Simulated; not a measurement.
Level of theory: DFT PBE, scalar-relativistic, plane waves, PAW, and for the lanthanide a 4f-in-core norm-conserving potential. Settings: cutoff 660 eV, Γ-centred meshes spaced at most about 0.3 Å⁻¹, and about 0.25 Å⁻¹ or finer for metals (2π included), Gaussian smearing. No spin polarisation.

All energies are static (0 K, no zero-point motion).

Question: Which of these relaxed structures of Pr3Br2 is the lowest in energy?
A.

Space group Pm-3m (No. 221). a = 5.656 Å, b = 5.656 Å, c = 5.656 Å, α = 90.00°, β = 90.00°, γ = 90.00°
```csv
atom,site,symmetry,x,y,z
Pr,3c,4/mm.m,0.0000,0.5000,0.5000
Br,1a,m-3m,0.0000,0.0000,0.0000
Br,1b,m-3m,0.5000,0.5000,0.5000
```

B.

Space group P-3m1 (No. 164). a = 3.755 Å, b = 3.755 Å, c = 12.587 Å, α = 90.00°, β = 90.00°, γ = 120.00°
```tsv
atom	site	symmetry	x	y	z
Pr	2d	3m.	0.3333	0.6667	0.1153
Pr	1b	-3m.	0.0000	0.0000	0.5000
Br	2d	3m.	0.6667	0.3333	0.3175
```

C.

Space group P4/mmm (No. 123). a = 4.998 Å, b = 4.998 Å, c = 6.649 Å, α = 90.00°, β = 90.00°, γ = 90.00°
| atom | site | symmetry | x | y | z |
| --- | --- | --- | --- | --- | --- |
| Pr | 1c | 4/mmm | 0.5000 | 0.5000 | 0.0000 |
| Pr | 2e | mmm. | 0.5000 | 0.0000 | 0.5000 |
| Br | 2g | 4mm | 0.0000 | 0.0000 | 0.7611 |

Answer: B. The next of these, C, lies 0.39 eV/atom higher. Counting Br atoms around Pr (those within 1.25 times the shortest such distance or 1.15 times the sum of covalent radii, 1.27 where that leaves under three; a plus sign parts nearer from farther groups; the shortest distance is added where it exceeds 1.18 times the sum of covalent radii; a slash parts the counts of unlike sites): B has Pr 3/6; C has Pr 4/8 from 3.9 Å; A has Pr 2+4. All come from invented guesses. Shaken at random and relaxed again, B came back.

In P-3m1, P4/mmm, Pm-3m an odd number of valence electrons (the lanthanide is held trivalent, its 4f shell in the core) allows no gap without spin; another valence of the lanthanide, a larger cell or a magnetic state could open one. Cells without such a test can be saddle points. Some candidate types were left out of the draw beforehand, so a known form may be missing.

The lanthanide is trivalent by construction, without f bands, f moments or other valences.
